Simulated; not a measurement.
This trial cell of AlGaN2 was written down by chemical analogy (Pmc2_1, No. 26). Its size is a guess.

```xyz
8
Lattice="3.2210 0.0000 0.0000 0.0000 5.5831 0.0000 0.0000 0.0000 5.2048" Properties=species:S:1:pos:R:3 pbc="T T T"
Al    0.0000    4.6526    2.6024
Al    0.0000    0.9305    0.0000
Ga    1.6105    1.8610    2.6024
Ga    1.6105    3.7221    0.0000
N     0.0000    0.9305    1.9778
N     1.6105    3.7221    1.9778
N     0.0000    4.6526    4.5802
N     1.6105    1.8610    4.5802
```

Computed with DFT PBE, scalar-relativistic, plane waves, PAW. Cutoff 420 eV, Gaussian smearing, Γ-centred meshes. Cell and atoms relax first on a coarse mesh, the cell is then made exact in the group found at 0.06 to 0.08 Å, and last on a converged mesh; the steps can't lower the symmetry of their start. No spin polarisation.

A guess keeps its type if space group and coordination stay and the shape of the cell changes little (axis ratios within about 15 %, angles within 6°); the volume may change.

Q: Will the relaxed cell still be of the starting type?

A: It keeps its type. The symmetry stays Pmc2_1 (No. 26). The volume per atom shrinks by 4.3 %, from 11.7 to 11.2 Å³. The shortest distance goes from 1.96 Å (Al–N and Ga–N) to 1.90 Å (Al–N). Counting neighbours within 15 % of an atom's shortest distance, the start has Al 4, Ga 4, N 4 and the end Al 4, Ga 4, N 4.

The last run used an 8×4×6 mesh (in the run's order of axes) for its 8-atom cell and Gaussian smearing of 0.02 eV. A later test with randomly moved atoms came back to the same energy, though modes that don't fit the test's cell weren't probed.

Cost: of two of the runs behind this (PBE cell relaxation; inputs of 8 atoms), the shorter took 25 s of wall time and the longer 1.7 min, on one thread of Intel Xeon at 2.5 GHz (Skylake/Cascade Lake). Launch command: `dft run input.yaml --threads 1 --pin off --max-ram 2560MiB --backend cpu --events-out ev --progress --plain --runs-dir out`. The hosts were shared, so the times are rough. The program was a development build.
